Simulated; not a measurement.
## Structure search for CdHg₃O₄

Theory: DFT PBE, scalar-relativistic, plane waves, PAW. Settings: cutoff 420 eV, Γ-centred meshes spaced at most about 0.3 Å⁻¹, and about 0.25 Å⁻¹ or finer for metals (2π included), Gaussian smearing. No spin polarisation.

Energies over the elements count from the elements' standard structures at the same level (O₂ as a molecule), with no fitted energy shifts. The references include crystalline Hg.

These are static total energies at zero pressure. Larger cells and other orderings weren't all tried, so the list isn't exhaustive. For metals, differences of a few meV/atom aren't resolved. Spin–orbit coupling, which can matter for Hg, is left out.

Invented guesses were relaxed alike, and ends that match in structure were merged. ΔE counts from the first row. Coordination counts O atoms around Cd and Hg (those within 1.25 times the shortest such distance or 1.15 times the sum of covalent radii, 1.27 where that leaves under three; a plus sign parts nearer from farther groups; the shortest distance is added where it exceeds 1.18 times the sum of covalent radii; a slash parts the counts of unlike sites). The ends were matched against large subsets of the Crystallography Open Database and the Materials Project, so a missing match doesn't prove that a structure is unreported.

```
#                          reached from  type and space group  atoms  Å³/atom                          coordination  ΔE (meV/atom)  gap on mesh (eV)  in databases
1  Cd and Hg ordered on rock salt sites         Cmmm (No. 65)      8     14.7  Cd 6, Hg 4+2 from 2.4 Å/6 from 2.4 Å              0              0.00      no match
2  Cd and Hg ordered on rock salt sites      I4/mmm (No. 139)      8     14.6  Cd 6, Hg 4+2 from 2.4 Å/6 from 2.4 Å              0              0.00      no match
3  Cd and Hg ordered on rock salt sites      P4/mmm (No. 123)      8     14.6                 Cd 6, Hg 6 from 2.4 Å              5              0.00      no match
4  Cd and Hg ordered on rock salt sites       Pm-3m (No. 221)      8     14.6                 Cd 6, Hg 6 from 2.4 Å              5              0.00      no match
```

The first two are tied within the noise. The first: Space group Cmmm (No. 65), orthorhombic, a = 6.755 Å, b = 10.267 Å, c = 3.402 Å. Cd is surrounded by 6 O at 2.30–2.43 Å; Hg on a site of symmetry 2/m is surrounded by 4 O at 2.41 Å and 2 O at 2.57 Å; around Hg on a site of symmetry mmm lie 4 O at 2.37 Å and 2 O at 2.83 Å; O on a site of symmetry 2mm is surrounded by 2 Hg at 2.37 Å, 2 Cd at 2.43 Å and 2 Hg at 2.57 Å; O on a site of symmetry m2m has 1 Cd at 2.30 Å, 4 Hg at 2.41 Å and 1 Hg at 2.83 Å. Its energy over the elements is −0.35 eV/atom. Whether it is stable depends on the other phases of the system, which aren't compared here. An observed structure of this formula, if there is one, may be missing.

```yaml
crystal:
  lattice:
    - [3.37774, -5.13361, 0.00000]
    - [3.37774, 5.13361, 0.00000]
    - [0.00000, 0.00000, 3.40173]
  atoms:
    - { symbol: Cd, position: [0.00000, 0.00000, 0.50000] }
    - { symbol: Hg, position: [0.00000, 0.50000, 0.00000] }
    - { symbol: Hg, position: [0.50000, 0.50000, 0.50000] }
    - { symbol: Hg, position: [0.50000, 0.00000, 0.00000] }
    - { symbol: O, position: [0.74343, 0.74343, 0.00000] }
    - { symbol: O, position: [0.77587, 0.22414, 0.50000] }
    - { symbol: O, position: [0.22414, 0.77587, 0.50000] }
    - { symbol: O, position: [0.25657, 0.25657, 0.00000] }
```

The second: Space group I4/mmm (No. 139), tetragonal, a = 4.801 Å, c = 10.162 Å. Cd has 6 O at 2.38–2.40 Å; around Hg on a site of symmetry -4m2 lie 6 O at 2.41–2.54 Å; Hg on a site of symmetry 4/mmm has 4 O at 2.40 Å and 2 O at 2.70 Å; O on a site of symmetry mmm has 2 Cd at 2.40 Å and 4 Hg at 2.40–2.54 Å; 1 more site not described. Counting O atoms around Cd and Hg, the first and the second both have Cd 6, Hg 4+2 from 2.4 Å/6 from 2.4 Å. Shaken at random and relaxed again, row 3 came back. Shaken at random and relaxed again, row 4 came back. Cells without such a test can be saddle points.
